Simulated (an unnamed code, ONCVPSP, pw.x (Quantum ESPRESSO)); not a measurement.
Equation-of-state test of one ONCV potential (Zr)

```
Element                 : Zr
Generator               : ONCVPSP 4.0.1.1 (patched build)
Type                    : optimised norm-conserving Vanderbilt (ONCV)
Functional              : PBE
Relativity              : scalar-relativistic
Frozen core             : [Kr]
Valence charge          : 4
Reference configuration : 4d2.5 5s1.5
Partial waves           : 5s: rc 3.30 bohr, ncon 4, nbas 8, qcut 2.2 1/bohr, 2 projectors, debl 3.1 Ha; p scattering state at 0.04 Ha: rc 3.60 bohr, ncon 4, nbas 9, qcut 2.2 1/bohr, 2 projectors, debl 1.8 Ha; 4d: rc 3.05 bohr, ncon 4, nbas 8, qcut 6 1/bohr, 2 projectors, debl 3.6 Ha
Local potential         : polynomial inside 2.45 bohr (lpopt 2, dvloc0 0 Ha)
Core correction         : Teter function fitted to the true core (icmod 2), fcfact 0.35
```

In the p channel the program set the typed energies aside and used 0.050, 1.850 Ha.

Atomic tests: cutoffs needed: 10 Ha and 12 Ha (the cutoffs (Ha) at which the residual kinetic energy of the hardest occupied pseudo-wave falls to 1 and 0.1 mHa per electron); ghost test: no bound ghost flagged; GHOST(+) flagged for s at 77.4 eV; largest excitation error: -17 meV (all-electron minus pseudo) for 4d2 5s0, out of 4 test configurations.

Crystal test: fcc Zr in pw.x 7.5, no spin, 13³ k-points, Fermi–Dirac smearing 0.01 Ry, cutoffs 50/200 Ry. The reference is all-electron LAPW (unnamed code) with the same functional, mesh and smearing; V0 and B0 come from Birch–Murnaghan fits to the pressures at five volumes. Errors are pseudo minus all-electron; Δ is the rms difference of the E(V) curves that follow from these fits, minima aligned, over ±6 % about the mean V0. Mesh and smearing are coarse, so the numbers serve the comparison and aren't converged zero-temperature values; the lattice is a test structure that the element need not adopt.

All-electron: a0 = 4.534 Å (V0 = 23.31 Å³/atom), B0 = 89.0 GPa.

Question: How far does the potential miss the all-electron equation of state?

Answer: mean pressure error (GPa): -1.58; a0 (Å): 4.508; a0 error (%): -0.58; B0 error (%): +2.6; Δ (meV/atom): 8.0. The largest radius (3.60 bohr) exceeds half the bond length (3.03 bohr), so the spheres overlap, which is one possible source of error among others. This is a poor potential for the solid.

```csv
V (Å³/atom),P all-electron (GPa),P pseudo (GPa)
22.068,5.32,3.60
22.648,2.68,1.04
23.229,0.31,-1.26
23.810,-1.83,-3.33
24.390,-3.75,-5.20
```

Question: At the middle volume, how do free energy and pressure move when the wave cutoff is lowered (ecutrho kept at four times it)?

Answer:

```csv
cutoff (Ry),shift of F (meV/atom),shift of P (GPa)
22,+22.3,-1.06
30,+1.7,-0.01
40,+0.3,+0.01
```

Input at the middle volume:

```
&control
  calculation='scf', prefix='x', pseudo_dir='./', outdir='./tmp', tstress=.true., disk_io='low'
/
&system
  ibrav=0, nat=1, ntyp=1, ecutwfc=50, ecutrho=200, nbnd=9,
  occupations='smearing', smearing='fd', degauss=0.01
/
&electrons
  conv_thr=1e-09, mixing_beta=0.4, electron_maxstep=70
/
ATOMIC_SPECIES
Zr 1.0 Zr.UPF
CELL_PARAMETERS angstrom
  0.00000000 2.26464521 2.26464521
  2.26464521 0.00000000 2.26464521
  2.26464521 2.26464521 0.00000000
ATOMIC_POSITIONS crystal
Zr 0.0000 0.0000 0.0000
K_POINTS automatic
13 13 13 0 0 0
```

```bash
pw.x < Zr.scf.in > Zr.scf.out
```

Lines of the output:

```
Message from routine setup:
     using ibrav=0 with symmetry is DISCOURAGED, use correct ibrav instead
     lattice parameter (alat)  =       6.0522  a.u.
     unit-cell volume          =     156.7571 (a.u.)^3
     number of electrons       =         4.00
     number of Kohn-Sham states=            9
     kinetic-energy cutoff     =      50.0000  Ry
     charge density cutoff     =     200.0000  Ry
     scf convergence threshold =      1.0E-09
     Exchange-correlation= PBE
     number of k points=    84  Fermi-Dirac smearing, width (Ry)=  0.0100
     iteration #  1     ecut=    50.00 Ry     beta= 0.40
     total energy              =      -8.43515355 Ry
     estimated scf accuracy    <       0.04035342 Ry
     iteration #  2     ecut=    50.00 Ry     beta= 0.40
     total energy              =      -8.43170377 Ry
     estimated scf accuracy    <       0.00875136 Ry
     iteration #  3     ecut=    50.00 Ry     beta= 0.40
     total energy              =      -8.43293476 Ry
     estimated scf accuracy    <       0.00006329 Ry
     iteration #  4     ecut=    50.00 Ry     beta= 0.40
     c_bands:  1 eigenvalues not converged
     c_bands:  1 eigenvalues not converged
     total energy              =      -8.43295132 Ry
     estimated scf accuracy    <       0.00002702 Ry
     iteration #  5     ecut=    50.00 Ry     beta= 0.40
     total energy              =      -8.43295535 Ry
     estimated scf accuracy    <       0.00000124 Ry
     iteration #  6     ecut=    50.00 Ry     beta= 0.40
     total energy              =      -8.43295555 Ry
     estimated scf accuracy    <       0.00000002 Ry
     iteration #  7     ecut=    50.00 Ry     beta= 0.40
     total energy              =      -8.43295556 Ry
     estimated scf accuracy    <          1.0E-09 Ry
     iteration #  8     ecut=    50.00 Ry     beta= 0.40
     the Fermi energy is     8.1115 ev
!    total energy              =      -8.43295556 Ry
     estimated scf accuracy    <          9.3E-10 Ry
     smearing contrib. (-TS)   =      -0.00678364 Ry
     The total energy is F=E-TS. E is the sum of the following terms:
     one-electron contribution =       5.03275188 Ry
     hartree contribution      =       0.02345081 Ry
     xc contribution           =      -4.91165623 Ry
     ewald contribution        =      -8.57071838 Ry
     convergence has been achieved in   8 iterations
          total   stress  (Ry/bohr**3)                   (kbar)     P=      -12.59
```

The run at the middle volume (84 k-points, 8 iterations) took about 6.8 s on one core of a shared host (AMD EPYC 9R45 96-Core Processor, 96 threads, 376 GiB, load 80).
